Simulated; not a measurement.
**One input, then a changed one: YCu**

First run: DFT, PBE, all-electron PAW with datasets made for the crystal, scalar-relativistic.

Command: `dft run input.yaml --threads 1 --pin off --max-ram 2048MiB --backend cpu --events-out ev --progress --plain --runs-dir out` It took 9.2 s on 1 thread of Arm Neoverse V2, on a shared host, peak memory 0.46 GiB.

```yaml
crystal:
  lattice:
    - [3.4817986342, 0.0, 0.0]
    - [0.0, 3.4817986342, 0.0]
    - [0.0, 0.0, 3.4817986342]
  atoms:
    - { symbol: "Y", position: [0.0, 0.0, 0.0] }
    - { symbol: Cu, position: [0.5, 0.5, 0.5] }
kpoints:
  mp_grid: { grid: [12, 12, 12] }
scf:
  occupations: { method: fermi_dirac, width: 0.05 }
hamiltonian:
  xc: pbe
  pseudopotentials: { kind: all_electron, datasets: crystal }
output:
  forces: true
  stress: true
  eigenvalues: true
  efg: { contact_densities: true }
```

The cell comes from a relaxation on PAW files under the same functional, begun from a database entry that needn't be the ground state.

It converges in 11 SCF iterations at a pressure of -0.03 GPa.

A second input differs as follows:

```diff
   atoms:
-    - { symbol: "Y", position: [0.0, 0.0, 0.0] }
+    - { symbol: Xx, position: [0.0, 0.0, 0.0] }
   occupations: { method: fermi_dirac, width: 0.05 }
+  max_iter: 75
 hamiltonian:
```

Question: What is wrong with it, and what does the program do?

Answer: The change was made to test an unknown element. The run is refused before any iteration. The log ends:
```
Error: YAML parse error: error: line 7 column 17: `Xx` is not an element symbol (H … Og, case-exact)
 --> <input>:7:17
  |
5 |     - [0.0, 0.0, 3.4817986342]
6 |   atoms:
7 |     - { symbol: Xx, position: [0.0, 0.0, 0.0] }
  |                 ^ `Xx` is not an element symbol (H … Og, case-exact)
8 |     - { symbol: Cu, position: [0.5, 0.5, 0.5] }
9 | kpoints:
  |
```
